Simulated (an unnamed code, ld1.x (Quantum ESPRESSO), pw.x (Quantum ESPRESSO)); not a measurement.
# From atom to crystal: TM potential for Cd (Z = 48)

- Element: Cd (Z = 48)
- Generator: ld1.x (Quantum ESPRESSO) 7.5
- Type: norm-conserving Troullier–Martins (Kleinman–Bylander form)
- Functional: PBE
- Relativity: scalar-relativistic
- Frozen core: [Kr]
- Valence charge: 12
- Reference configuration: 4d10 5s2 5p0
- Partial waves: 5p (bound, empty): rc 2.56 bohr; 4d (bound): rc 1.65 bohr; 5s (bound): rc 2.00 bohr
- Local potential: the s channel
- Core correction: Bessel-smoothed model core, default radius (core density twice the valence density)

Atomic tests: cutoffs needed: 70 Ry and 110 Ry (the cutoffs (Ry, on a coarse ladder) from which the occupation-weighted sum of valence levels, in a spherical-Bessel basis at the reference potential, stays within 10 and 1 mRy of its value at 400 Ry); ghost test: no extra level below or beside the all-electron valence levels (p, d, s, f tested) (spherical-Bessel basis up to 400 Ry, 20 bohr box); largest excitation error: -233 meV (all-electron minus pseudo) for 4d9 5s0 5p0, out of 7 test configurations.

Crystal test: bcc Cd in pw.x 7.5, no spin, 13³ k-points, Fermi–Dirac smearing 0.01 Ry, cutoffs 135/540 Ry. The reference is all-electron LAPW (unnamed code) with the same functional, mesh and smearing; V0 and B0 come from Birch–Murnaghan fits to the pressures at five volumes. Errors are pseudo minus all-electron; Δ is the rms difference of the E(V) curves that follow from these fits, minima aligned, over ±6 % about the mean V0. Mesh and smearing are coarse, so the numbers serve the comparison and aren't converged zero-temperature values; the lattice is a test structure that the element need not adopt.

```
V (Å³/atom)  P all-electron (GPa)  P pseudo (GPa)
     22.321                  2.01            3.25
     22.909                  0.82            1.93
     23.496                 -0.18            0.81
     24.083                 -1.00           -0.13
     24.671                 -1.68           -0.90
```

All-electron: a0 = 3.603 Å (V0 = 23.38 Å³/atom), B0 = 37.4 GPa.

Pseudopotential: mean pressure error (GPa): +1.00; a0 (Å): 3.634; a0 error (%): +0.87; B0 error (%): -4.4; Δ (meV/atom): 4.9. This is a poor potential for the solid.

Q: At the middle volume, how do free energy and pressure move when the wave cutoff is lowered (ecutrho kept at four times it)?

A:

| cutoff (Ry) | shift of F (meV/atom) | shift of P (GPa) |
| --- | --- | --- |
| 61 | +457.6 | -26.61 |
| 81 | +14.5 | +0.74 |
| 108 | +4.1 | -0.20 |

Input at the middle volume:

```
&control
  calculation='scf', prefix='x', pseudo_dir='./', outdir='./tmp', tstress=.true., disk_io='low'
/
&system
  ibrav=0, nat=1, ntyp=1, ecutwfc=135, ecutrho=540, nbnd=14,
  occupations='smearing', smearing='fd', degauss=0.01
/
&electrons
  conv_thr=1e-09, mixing_beta=0.4, electron_maxstep=70
/
ATOMIC_SPECIES
Cd 1.0 Cd.UPF
CELL_PARAMETERS angstrom
  -1.80431066 1.80431066 1.80431066
  1.80431066 -1.80431066 1.80431066
  1.80431066 1.80431066 -1.80431066
ATOMIC_POSITIONS crystal
Cd 0.0000 0.0000 0.0000
K_POINTS automatic
13 13 13 0 0 0
```

```bash
pw.x < Cd.scf.in > Cd.scf.out
```

Lines of the output:

```
Message from routine setup:
     using ibrav=0 with symmetry is DISCOURAGED, use correct ibrav instead
     lattice parameter (alat)  =       5.9057  a.u.
     unit-cell volume          =     158.5589 (a.u.)^3
     number of electrons       =        12.00
     number of Kohn-Sham states=           14
     kinetic-energy cutoff     =     135.0000  Ry
     charge density cutoff     =     540.0000  Ry
     scf convergence threshold =      1.0E-09
     Exchange-correlation= PBE
     number of k points=    84  Fermi-Dirac smearing, width (Ry)=  0.0100
     iteration #  1     ecut=   135.00 Ry     beta= 0.40
     total energy              =    -120.87103826 Ry
     estimated scf accuracy    <       0.01132912 Ry
     iteration #  2     ecut=   135.00 Ry     beta= 0.40
     total energy              =    -120.87228105 Ry
     estimated scf accuracy    <       0.00116532 Ry
     iteration #  3     ecut=   135.00 Ry     beta= 0.40
     total energy              =    -120.87239832 Ry
     estimated scf accuracy    <       0.00019718 Ry
     iteration #  4     ecut=   135.00 Ry     beta= 0.40
     total energy              =    -120.87240392 Ry
     estimated scf accuracy    <       0.00000126 Ry
     iteration #  5     ecut=   135.00 Ry     beta= 0.40
     total energy              =    -120.87240416 Ry
     estimated scf accuracy    <       0.00000010 Ry
     iteration #  6     ecut=   135.00 Ry     beta= 0.40
     total energy              =    -120.87240418 Ry
     estimated scf accuracy    <          4.4E-09 Ry
     iteration #  7     ecut=   135.00 Ry     beta= 0.40
     the Fermi energy is    10.4673 ev
!    total energy              =    -120.87240418 Ry
     estimated scf accuracy    <          7.1E-10 Ry
     smearing contrib. (-TS)   =      -0.00169791 Ry
     The total energy is F=E-TS. E is the sum of the following terms:
     one-electron contribution =     -19.98539408 Ry
     hartree contribution      =      21.76332340 Ry
     xc contribution           =     -45.80069562 Ry
     ewald contribution        =     -76.84793996 Ry
     convergence has been achieved in   7 iterations
          total   stress  (Ry/bohr**3)                   (kbar)     P=        8.05
```

The run at the middle volume (84 k-points, 7 iterations) took about 46 s on one core of a shared host (Neoverse-V2, 96 threads, 371 GiB, load 41).
